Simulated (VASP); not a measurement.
Write the native input for VASP 6.6.1 that does the following.

- Task: single point
- Functional: PBE
- Dispersion: D3(BJ)
- Potentials or basis: VASP PAW PBE potentials, release 64 (Bi_d, S)
- Cutoff: 520 eV
- k mesh: 6 × 6 × 1
- Occupations: gaussian, width 0.05 eV
- Spin: collinear spin, typed start
- Starting moments: [0.0, 0.0, 2.0] μB
- Dipole correction: yes
- Further INCAR settings: ALGO = Normal; EDIFF = 1e-06; NBANDS = 29

The structure of Bi2S lies in POSCAR:

```
Bi2S
1.0
    4.2790191370      0.0000000000      0.0000000000
   -2.1395095685      3.7057392760      0.0000000000
    0.0000000000      0.0000000000     18.7471505502
Bi S
2 1
Direct
    0.3333333333      0.6666666667      0.3065612843
    0.6666666667      0.3333333333      0.2133657587
    0.6666666667      0.3333333333      0.4713863329
```

The cell was built by a generator and needn't be a form met in nature.

The cell isn't the ideal one: S at 3/9 of the long diagonal of the hexagonal surface cell, 3.09 Å above the top plane.

One way to write it, as run:

INCAR

```
SYSTEM = Bi2S
PREC = Accurate
ENCUT = 520
EDIFF = 1E-6
ISMEAR = 0
SIGMA = 0.05
LREAL = .False.
LASPH = .True.
NELM = 150
ALGO = Normal
ISIF = 2
LWAVE = .False.
LCHARG = .False.
ISPIN = 2
MAGMOM = 0 0 2
LORBIT = 11
LDIPOL = .True.
IDIPOL = 3
DIPOL = 0.5 0.5 0.330
GGA = PE
IVDW = 12
NBANDS = 29
```

KPOINTS

```
regular mesh
0
Gamma
  6 6 1
  0 0 0
```

Potentials or basis: VASP PAW PBE potentials, release 64 (Bi_d, S).

Command:

```sh
$ cat potpaw_PBE.64/Bi_d/POTCAR potpaw_PBE.64/S/POTCAR > POTCAR
$ mpirun -np 1 vasp_std > vasp.out
```

It gave:

The largest force is 0.759 eV/Å. The band gap on the k mesh is none (metal or under the smearing width), the net moment is 1.89 μB per cell and the site moments are Bi +0.02, +0.07; S +1.03 μB. The valence electrons inside the program's atomic spheres are Bi 12.76, 12.82; S 3.49 and the dispersion energy per atom is -0.215 eV.

Caveat: spin-orbit coupling is left out, which moves the levels of the heavy elements.

Wall time 3.3 min on 1 thread of Intel(R) Xeon(R) Platinum 8259CL CPU @ 2.50GHz (Skylake/Cascade Lake) (shared host), peak memory 0.53 GiB.
